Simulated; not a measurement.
A trial structure of Ba2In2SbH3 was built thus: random cell by space group and Wyckoff sites (P3m1, No. 156). Lengths were set from tabulated atomic sizes, so they are only a guess.

```
Ba In Sb H
1.0
     4.62937    0.00000    0.00000
    -2.31469    4.00916    0.00000
     0.00000    0.00000   10.10267
Ba In Sb H
2 2 1 3
Cartesian
  2.3147 1.3364 2.4236
  2.3147 1.3364 9.7264
  0.0000 2.6728 4.2317
  0.0000 0.0000 6.6750
  2.3147 1.3364 5.0496
  0.0000 2.6728 9.6957
  0.0000 0.0000 4.2752
  0.0000 0.0000 9.9969
```

Theory: DFT PBE, scalar-relativistic, plane waves, PAW. Cutoff 420 eV, Gaussian smearing, Γ-centred meshes. Cell and atoms relax first on a coarse mesh, the cell is then made exact in the group found at 0.06 to 0.08 Å, and last on a converged mesh; the steps can't lower the symmetry of their start. No spin polarisation.

A guess keeps its type if space group and coordination stay and the shape of the cell changes little (axis ratios within about 15 %, angles within 6°); the volume may change.

Problem. Will the relaxed cell still be of the starting type?

Solution. It doesn't keep its type. The symmetry stays P3m1 (No. 156). The volume per atom grows by 12.2 %, from 23.4 to 26.3 Å³. The shortest distance goes from 2.40 Å (In–H) to 2.57 Å (Ba–H). The ratio c/a of the conventional cell changes by a factor of 1.28. Counting neighbours within 15 % of an atom's shortest distance, the start has Ba 2/7, H 4/6, In 1/6, Sb 7 and the end Ba 3, H 3/4, In 3/6, Sb 6. In detail, at the end Ba on its first site is surrounded by 3 H at 2.64 Å, 3 H at 3.36 Å, 3 In at 3.55 Å and 1 Sb at 4.03 Å; In on its first site has 3 Sb at 3.00 Å, 3 H at 3.13 Å and 3 Ba at 3.55 Å; Sb has 6 In at 3.00–3.01 Å; H on its first site has 3 Ba at 2.57 Å and 3 H at 3.32 Å; 4 more sites not described.

```cif
data_structure
_symmetry_space_group_name_H-M 'P 1'
_symmetry_Int_Tables_number 1
_cell_length_a 4.4312
_cell_length_b 4.4312
_cell_length_c 12.3690
_cell_angle_alpha 90.000
_cell_angle_beta 90.000
_cell_angle_gamma 120.000
_cell_volume 210.34
loop_
_atom_site_label
_atom_site_type_symbol
_atom_site_fract_x
_atom_site_fract_y
_atom_site_fract_z
_atom_site_occupancy
Ba1 Ba 0.66667 0.33333 0.24697 1
Ba2 Ba 0.66667 0.33333 0.91621 1
In1 In 0.33333 0.66667 0.44612 1
In2 In 0.00000 0.00000 0.70110 1
Sb1 Sb 0.66667 0.33333 0.57242 1
H1 H 0.33333 0.66667 0.90056 1
H2 H 0.00000 0.00000 0.30004 1
H3 H 0.00000 0.00000 0.07108 1
```

The last run used a 12×12×4 mesh (in the run's order of axes) for its 8-atom cell and Gaussian smearing of 0.10 eV. Spin–orbit coupling, which can matter for Sb, is left out. A structure relaxed within its symmetry needn't be a true minimum. Another cell of the same search, in R-3m, lies 121 meV/atom lower, so this cell isn't the stable form at this level.

In counts of neighbours, a slash parts the counts of unlike sites.

Timing: 3 of the runs behind this (PBE cell relaxation; inputs of 8 atoms) needed 92 s to 9.2 min of wall time each, on one thread of Arm Neoverse V1. Launch command: `dft run input.yaml --threads 1 --pin off --max-ram 2560MiB --backend cpu --events-out ev --progress --plain --runs-dir out`. The hosts were shared, so the times are rough. The program was a development build.
